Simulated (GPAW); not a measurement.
# TiTe (F-43m) in GPAW: reference runs

Aim: a first look at TiTe with PBE, on the cell as given and on a disturbed one.

All numbers are computed with GPAW 26.7.0; they aren't measurements. Logs are shortened: lines on timing, memory, paths and dates and some standing lists are left out, and cuts for length are marked. The log counts tension as positive stress, the text compression.

### 1 The structure

It takes space group F-43m (No. 216, cubic). Conventional cell: a = 6.621 Å, b = 6.621 Å, c = 6.621 Å, α = 90.00°, β = 90.00°, γ = 90.00°. Around Ti (site symmetry -43m) lie 4 Te at 2.87 Å. Around Te (site symmetry -43m) lie 4 Ti at 2.87 Å.

The cell comes from a database or a generator and needn't be the stable form of this composition.

### 2 Single point, PBE

Contents of run.py:

```python
from ase import Atoms
from ase.dft.bandgap import bandgap
from ase.io import write
from ase.units import Bohr, GPa
from gpaw import GPAW, PW
from gpaw.elf import elf_from_dft_calculation

atoms = Atoms(['Ti', 'Te'],
              cell=[[0.0, 3.31059896, 3.31059896],
                    [3.31059896, 0.0, 3.31059896],
                    [3.31059896, 3.31059896, 0.0]],
              scaled_positions=[[0.0, 0.0, 0.0],
                                [0.25, 0.25, 0.25]],
              pbc=True)

calc = GPAW(mode=PW(600),
            xc='PBE',
            kpts={'size': (7, 7, 7), 'gamma': True},
            occupations={'name': 'fermi-dirac', 'width': 0.05},
            nbands=19,
            convergence={'density': 1e-05, 'energy': 1e-05},
            maxiter=150,
            txt='gpaw.txt')
atoms.calc = calc
energy = atoms.get_potential_energy()
forces = atoms.get_forces()
stress = atoms.get_stress()
calc.write('gs.gpw')
write('result.traj', atoms)
print(f'Energy: {energy:.6f} eV')
print('Forces (eV/A):')
print(forces.round(4))
print('Stress (GPa):', (stress / GPa).round(3))
print('Fermi level:', round(calc.get_fermi_level(), 4), 'eV')
print(f'Gap: {bandgap(calc)[0]:.4f} eV, direct: {bandgap(calc, direct=True)[0]:.4f} eV')

# fields on the real-space grid
write('density.cube', atoms, data=calc.get_pseudo_density() * Bohr**3)
write('potential.cube', atoms, data=calc.get_electrostatic_potential())
write('elf.cube', atoms, data=elf_from_dft_calculation(calc).data)
```

Potentials or basis: GPAW PAW data sets (gpaw-data 1.2.1), pw.

Started as:

```bash
OMP_NUM_THREADS=1 python run.py
```

gpaw.txt:

```text
__  _  _
 | _ |_)|_||  |
 |__||  | ||/\| - 26.7.0

Input parameters:
  mode=PW(ecut=600.0),
  convergence={'density': 1e-05, 'energy': 1e-05},
  kpts=MonkhorstPack(size=(7, 7, 7), gamma=True),
  maxiter=150,
  nbands=19,
  occupations=Occupations(name='fermi-dirac', width=0.05),
  xc=XC(name='PBE')

Diagonalizing LCAO Hamiltonian
Converting LCAO to pw mode

            Te

       Ti

Atoms  # Å, Bohr magnetons
|   | symbol |        x |        y |        z |    initial magnetic moments |
|---|--------|----------|----------|----------|-----------------------------|
| 0 |     Ti | 0.000000 | 0.000000 | 0.000000 | ( 0.0000,  0.0000,  0.0000) |
| 1 |     Te | 1.655299 | 1.655299 | 1.655299 | ( 0.0000,  0.0000,  0.0000) |

Unit cell  # Å
| periodic |        x |        y |        z |  lengths |    angles |
|----------|----------|----------|----------|----------|-----------|
|      yes | 0.000000 | 3.310599 | 3.310599 | 4.681894 | 60.000000 |
|      yes | 3.310599 | 0.000000 | 3.310599 | 4.681894 | 60.000000 |
|      yes | 3.310599 | 3.310599 | 0.000000 | 4.681894 | 60.000000 |

Number of symmetries: 24
Symmetry operations  # r_c * U_cc + t_c -> r_c
|    | kind |            matrix            |
|----|------|------------------------------|
|  0 |  E   |  1, 0, 0,  0, 1, 0,  0, 0, 1 |
|  1 |  σ   |  1, 0, 0,  0, 0, 1,  0, 1, 0 |
|  2 |  σ   |  1, 0,-1,  0, 1,-1,  0, 0,-1 |
|  3 |  C3  |  1, 0,-1,  0, 0,-1,  0, 1,-1 |
|  4 |  C3  |  1,-1, 0,  0,-1, 1,  0,-1, 0 |
|  5 |  σ   |  1,-1, 0,  0,-1, 0,  0,-1, 1 |
|  6 |  σ   |  0, 1, 0,  1, 0, 0,  0, 0, 1 |
|  7 |  C3  |  0, 1, 0,  0, 0, 1,  1, 0, 0 |
|  8 |  C2  |  0, 1,-1,  1, 0,-1,  0, 0,-1 |
|  9 |  S4  |  0, 1,-1,  0, 0,-1,  1, 0,-1 |
| 10 |  C3  |  0, 0, 1,  1, 0, 0,  0, 1, 0 |
| 11 |  σ   |  0, 0, 1,  0, 1, 0,  1, 0, 0 |
| 12 |  S4  |  0, 0,-1,  1, 0,-1,  0, 1,-1 |
| 13 |  C3  |  0, 0,-1,  0, 1,-1,  1, 0,-1 |
| 14 |  S4  |  0,-1, 1,  1,-1, 0,  0,-1, 0 |
| 15 |  C2  |  0,-1, 1,  0,-1, 0,  1,-1, 0 |
| 16 |  C3  |  0,-1, 0,  1,-1, 0,  0,-1, 1 |
| 17 |  S4  |  0,-1, 0,  0,-1, 1,  1,-1, 0 |
| 18 |  S4  | -1, 1, 0, -1, 0, 1, -1, 0, 0 |
| 19 |  C3  | -1, 1, 0, -1, 0, 0, -1, 0, 1 |
| 20 |  C3  | -1, 0, 1, -1, 1, 0, -1, 0, 0 |
| 21 |  S4  | -1, 0, 1, -1, 0, 0, -1, 1, 0 |
| 22 |  σ   | -1, 0, 0, -1, 1, 0, -1, 0, 1 |
| 23 |  C2  | -1, 0, 0, -1, 0, 1, -1, 1, 0 |

BZ-sampling:
  Number of BZ points: 343
  Number of IBZ points: 20

  Monkhorst-Pack size: [7, 7, 7]
  Monkhorst-Pack shift: [0, 0, 0]

K-points  # in reciprocal-cell coordinates
|     |                                coordinates |     weight |
|-----|--------------------------------------------|------------|
|   0 | (  0.00000000,   0.00000000,   0.00000000) | 0.00291545 |
|   1 | (  0.14285714,   0.14285714,   0.00000000) | 0.01749271 |
|   2 | (  0.14285714,   0.14285714,   0.14285714) | 0.02332362 |
|   3 | (  0.28571429,   0.14285714,   0.14285714) | 0.03498542 |
|   4 | (  0.28571429,   0.28571429,   0.00000000) | 0.01749271 |
|   5 | (  0.28571429,   0.28571429,   0.14285714) | 0.06997085 |
|   6 | (  0.28571429,   0.28571429,   0.28571429) | 0.02332362 |
|   7 | (  0.42857143,  -0.28571429,  -0.28571429) | 0.03498542 |
|   8 | (  0.42857143,   0.28571429,  -0.42857143) | 0.13994169 |
|   9 | (  0.42857143,   0.28571429,  -0.28571429) | 0.06997085 |
| ... |                                            |            |
|  19 | (  0.42857143,   0.42857143,   0.42857143) | 0.02332362 |

Plane wave coefficients: 2442
Cutoff: 600.0 eV

Spin-components: 1 (collinear spins)
Bands:           19
Projectors:      11
Spin-degeneracy: 2
Datatype:        complex128

Parallelization:
  kpt:    1
  domain: 1
  band:   1

Density:
  Valence electrons: 18.0
  Components: 1
  Grid points: [27 27 27]
  Charge: 0.0  # |e|

Potential:
  Grid points: [27 27 27]

species:
  Ti:
    name:    Titanium
    Z:       22.0
    valence: 12
    core:    10
    charge:  0.0  # [|e|]
    compensation charges:
      type: gauss
      rc: 0.38  # [Å]
      lmax: 2
    cutoffs:
      filter: 2.23  # [Å]
      core: 1.02  # [Å]
    projectors
    | kind |    occ | energy [eV] | rcut [Å] |
    |------|--------|-------------|----------|
    |   3s |  2.000 |     -62.623 |    1.270 |
    |   4s |  2.000 |      -4.466 |    1.270 |
    |   3p |  6.000 |     -38.862 |    1.058 |
    |   4p |  0.000 |      -1.466 |    1.058 |
    |   3d |  2.000 |      -4.258 |    1.058 |
    |    d |        |      22.953 |    1.058 |

    Using partial waves for Ti as LCAO basis

  Te:
    name:    Tellurium
    Z:       52.0
    valence: 6
    core:    46
    charge:  0.0  # [|e|]
    compensation charges:
      type: gauss
      rc: 0.36  # [Å]
      lmax: 2
    cutoffs:
      filter: 2.09  # [Å]
      core: 3.17  # [Å]
    projectors
    | kind |    occ | energy [eV] | rcut [Å] |
    |------|--------|-------------|----------|
    |   5s |  2.000 |     -15.089 |    1.180 |
    |   5p |  4.000 |      -5.955 |    1.196 |
    |    s |        |      12.123 |    1.180 |
    |    p |        |      21.256 |    1.196 |
    |    d |        |       0.000 |    1.238 |

    Using partial waves for Te as LCAO basis

Reference energy: -208014.697716  # eV

eigensolver:
  PPCG
  Converge bands: occupied
  niter=2

density mixing:
  MSR1-Mixer
  Pratt-step length: 0.05
  Maximum mixing coefficient: 0.75
  Old densities: 10
  SVD Regularization: 0.005
  Good broyden scale: 1.0
  Trust region scale: 1.0
  Backstep threshold: 4.0
  History deletion threshold: 6.0
  Fourier metric: weight=20.0, sigma=0.015

occupation numbers:
  Fermi-Dirac:
    width: 0.0500  # eV

poisson solver:
  ecut: 4800.0  # eV

xc functional:
  name: PBE with 2 nearest neighbor stencil

convergence criteria:
- Maximum integral of absolute [dens]ity change: 1e-05 electrons / valence electron
- Maximum [total energy] change in last 3 cyles: 1e-05 eV / valence electron
- Maximum integral of absolute [eigenst]ate change: 4e-08 eV^2 / valence electron
maximum number of iterations: 150

SCF iterations
|iter     | |      energy | eigst |  dens |
|---------|-|-------------|-------|-------|
|iter:   1| |   -9.696723 | -0.06 |       |
|iter:   2| |   -9.702432 | -2.00 | -1.31 |
|iter:   3| |   -9.708220 | -2.42 | -1.34 |
|iter:   4| |   -9.734662 | -2.22 | -1.77 |
|iter:   5| |   -9.706176 | -2.59 | -1.77 |
|iter:   6| |   -9.706422 | -4.41 | -2.58 |
|iter:   7| |   -9.706496 | -5.48 | -3.06 |
|iter:   8| |   -9.706508c| -6.32 | -3.53 |
|iter:   9| |   -9.706512c| -7.76c| -4.22 |
|iter:  10| |   -9.706512c| -8.20c| -4.91 |
|iter:  11| |   -9.706512c| -8.70c| -5.49c|

Converged in 11 steps
Energy contributions relative to reference atoms: (reference = -208014.697716)

Energy contributions:
  Kinetic:           4.109840
  Coulomb:          -5.317238
  Zero:              0.094401
  External:          0.000000
  Xc:               -8.563580
  Entropy:          -0.059869
  Spinorbit:         0.000000
  ----------------------------
  Free energy:      -9.736446
  Extrapolated:     -9.706512

dipole moment: (-25.269319, -25.269319, -25.269319)  # |e|*Ang

Fermi level: 4.197
Eigenvalues  # (at kpt = [0.000, 0.000, 0.000])
| band index |      eig [eV] | occ [0-2] |
|------------|---------------|-----------|
|          0 |       -53.611 |     2.000 |
|          1 |       -29.887 |     2.000 |
|          2 |       -29.887 |     2.000 |
|          3 |       -29.887 |     2.000 |
|          4 |        -7.679 |     2.000 |
|          5 |         1.242 |     2.000 |
|          6 |         1.242 |     2.000 |
|          7 |         1.242 |     2.000 |
|          8 |         4.295 |     0.248 |
|          9 |         4.295 |     0.248 |
|         10 |         5.120 |     0.000 |
|         11 |         6.427 |     0.000 |
|         12 |         6.427 |     0.000 |
|         13 |         6.427 |     0.000 |
|         14 |         8.895 |     0.000 |
|         15 |         8.895 |     0.000 |
|        ... |               |           |
|         18 |        13.276 |     0.000 |

No gap
No difference between direct/indirect transitions

Forces  # eV/Ang
|        x |       y |       z |
|----------|---------|---------|
|  0.00000 | 0.00000 | 0.00000 |  # Ti   0
| -0.00000 | 0.00000 | 0.00000 |  # Te   1

Stress tensor  # eV/Ang^3
|         x |         y |         z |
|-----------|-----------|-----------|
|  0.040567 |  0.000000 | -0.000000 |
|  0.000000 |  0.040567 | -0.000000 |
| -0.000000 | -0.000000 |  0.040567 |

# Writing to gs.gpw (mode='')
```

Wall time 23 s (1 thread of Arm Neoverse V1, shared host); peak memory 0.17 GiB.

What came out:

```
Free energy            : -9.7364 eV
Pressure               : -6.5 GPa
Band gap on the k mesh : none (metal or under the smearing width)
```

Levels at points of the mesh, in eV from the Fermi level:
| k point | band 7 | band 8 | band 9 | band 10 | band 11 | band 12 |
| --- | --- | --- | --- | --- | --- | --- |
| (0.00, 0.00, 0.00) | -2.96 | -2.96 | 0.10 | 0.10 | 0.92 | 2.23 |

### 3 Single point, PBE (atoms moved at random, drawn with an rms of 0.05 Å)

run.py, as its differences from that of step 2:

```diff
@@ -3,5 +3,4 @@
 from ase.io import write
-from ase.units import Bohr, GPa
+from ase.units import GPa
 from gpaw import GPAW, PW
-from gpaw.elf import elf_from_dft_calculation
 
@@ -11,4 +10,4 @@
                     [3.31059896, 3.31059896, 0.0]],
-              scaled_positions=[[0.0, 0.0, 0.0],
-                                [0.25, 0.25, 0.25]],
+              scaled_positions=[[0.002246, -0.000285, 0.00133],
+                                [0.243337, 0.242743, 0.264559]],
               pbc=True)
@@ -35,6 +34 @@
 print(f'Gap: {bandgap(calc)[0]:.4f} eV, direct: {bandgap(calc, direct=True)[0]:.4f} eV')
-
-# fields on the real-space grid
-write('density.cube', atoms, data=calc.get_pseudo_density() * Bohr**3)
-write('potential.cube', atoms, data=calc.get_electrostatic_potential())
-write('elf.cube', atoms, data=elf_from_dft_calculation(calc).data)
```

Potentials or basis: GPAW PAW data sets (gpaw-data 1.2.1), pw.

Started as:

```bash
OMP_NUM_THREADS=1 python run.py
```

It took 2.8 min on 1 thread of Arm Neoverse V1, shared host; peak memory 0.36 GiB.

The run converged. Its results:

```
Free energy            : -9.7301 eV
Pressure               : -6.5 GPa
Largest force          : 0.223 eV/Å
Band gap on the k mesh : none (metal or under the smearing width)
```

Forces on the atoms (eV/Å):
```
Ti   0.085  0.065 -0.195
Te  -0.085 -0.065  0.195
```

Stress tensor (GPa, compression positive):
```
-6.45  0.55 -0.17
 0.55 -6.45 -0.23
-0.17 -0.23 -6.48
```

Levels at points of the mesh, in eV from the Fermi level:
| k point | band 6 | band 7 | band 8 | band 9 | band 10 | band 11 | band 12 | band 13 |
| --- | --- | --- | --- | --- | --- | --- | --- | --- |
| (0.00, 0.00, 0.00) | -3.01 | -2.95 | -2.90 | 0.10 | 0.10 | 0.92 | 2.17 | 2.23 |

Spin-orbit coupling is left out, which matters for the levels of Te.
